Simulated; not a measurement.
**Mo₃W polymorphs, one row open**

All numbers below come from DFT PBE, scalar-relativistic, plane waves, PAW. All cells share a 420 eV cutoff and Γ-centred k meshes spaced about 0.3 Å⁻¹ or finer (0.25 for metals, 2π included). No spin polarisation.

Temperature and zero-point effects are left out. Rows are sorted by volume; energies count from the lowest form computed. Coordination counts all near atoms (those within 1.25 times the shortest distance at each site; a plus sign parts nearer from farther groups). The table shows 5 of 6 forms computed.

```tsv
row	form	source	atoms	coordination	V (Å³/atom)	gap on mesh (eV)	ΔE (meV/atom)
1	P4/mmm	invented	4	Mo 8+6, W 8+6	15.9	0	0
2	P4/nmm	invented	8	Mo 8+6, W 8+6	15.9	0	6
3	BiF3 (D0_3) type, Fm-3m	invented	4	Mo 8+6, W 8+6	15.9	0	3
4	Cmmm	invented	4	Mo 8+6, W 8+6	15.9	0	?
5	A15 type, Pm-3n	invented	8	Mo 2+12, W 12	16.1	0	94
```

The cell of row 4:

```
Mo W
1.0
     1.58321   -2.23957    0.00000
     1.58321    2.23957    0.00000
     0.00000    0.00000    8.96365
Mo W
3 1
Direct
  0.50000 0.50000 0.25067
  0.00000 0.00000 0.50000
  0.50000 0.50000 0.74933
  0.00000 0.00000 0.00000
```

Problem. Estimate the missing energy, and say where the row ranks.

Solution. 11 meV/atom, which puts it level, within the accuracy, with row 2 and below row 5. Counting all near atoms, row 4 and the lowest form (row 1) both have Mo 8+6, W 8+6.

An observed structure of this formula, if there is one, may be missing.

The k mesh leaves some 4 meV/atom of noise in the energy of each metallic cell. Spin–orbit coupling, which can matter for W, is left out. Cells relaxed within their symmetry can be saddle points. Some types were kept out of the candidates beforehand, so the set may lack a known form.

Wall-clock times, where recorded: PBE cell relaxation (12 runs, 4 to 8 atoms), 8.3 s to 2.3 min each on one thread; PBE phonon run, 4.8 min on 3 threads. They ran on Arm Neoverse V2. Launch command of the longest: `dft run input.yaml --threads 3 --pin off --max-ram 7680MiB --backend cpu --events-out ev --progress --plain --runs-dir out`. This isn't a like-for-like benchmark. The hosts were shared with other jobs. The program was a development build.
